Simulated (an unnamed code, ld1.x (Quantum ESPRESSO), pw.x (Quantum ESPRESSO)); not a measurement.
**Equation-of-state test of one RRKJ potential (Au)**

```
Element                 : Au
Generator               : ld1.x (Quantum ESPRESSO) 7.5
Type                    : norm-conserving RRKJ (Kleinman–Bylander form)
Functional              : LDA (PW92)
Relativity              : scalar-relativistic
Frozen core             : [Xe] 4f14
Valence charge          : 11
Reference configuration : 5d10 6s1 6p0
Partial waves           : 6p (bound, empty): rc 3.44 bohr; 5d (bound): rc 2.40 bohr; 6s (bound): rc 1.95 bohr
Local potential         : the s channel
Core correction         : none
rho0                    : 0.02
```

Crystal test: sc Au in pw.x 7.5, no spin, 12³ k-points, Fermi–Dirac smearing 0.01 Ry, cutoffs 50/200 Ry. The reference is all-electron LAPW (unnamed code) with the same functional, mesh and smearing; V0 and B0 come from Birch–Murnaghan fits to the pressures at five volumes. Errors are pseudo minus all-electron; Δ is the rms difference of the E(V) curves that follow from these fits, minima aligned, over ±6 % about the mean V0. Mesh and smearing are coarse, so the numbers serve the comparison and aren't converged zero-temperature values; the lattice is a test structure that the element need not adopt.

```csv
V (Å³/atom),P all-electron (GPa),P pseudo (GPa)
18.032,8.71,13.70
18.506,3.96,8.46
18.981,-0.06,4.00
19.456,-3.47,0.20
19.930,-6.35,-3.02
```

All-electron: a0 = 2.667 Å (V0 = 18.97 Å³/atom), B0 = 148.3 GPa.

Pseudopotential: mean pressure error (GPa): +4.11; a0 (Å): 2.691; a0 error (%): +0.89; B0 error (%): -4.1; Δ (meV/atom): 16.3. The largest radius (3.44 bohr) exceeds half the bond length (2.52 bohr), so the spheres overlap, which is one possible source of error among others. This is a poor potential for the solid.

Question: At the middle volume, how do free energy and pressure move when the wave cutoff is lowered (ecutrho kept at four times it)?

Answer:

```csv
cutoff (Ry),shift of F (meV/atom),shift of P (GPa)
22,+2945.9,-157.04
30,+54.4,-3.21
40,+10.6,-0.67
```

The run at the middle volume (84 k-points, 7 iterations) took about 7.6 s on one core of a shared host (Neoverse-V1, 32 threads, 247 GiB, load 11).
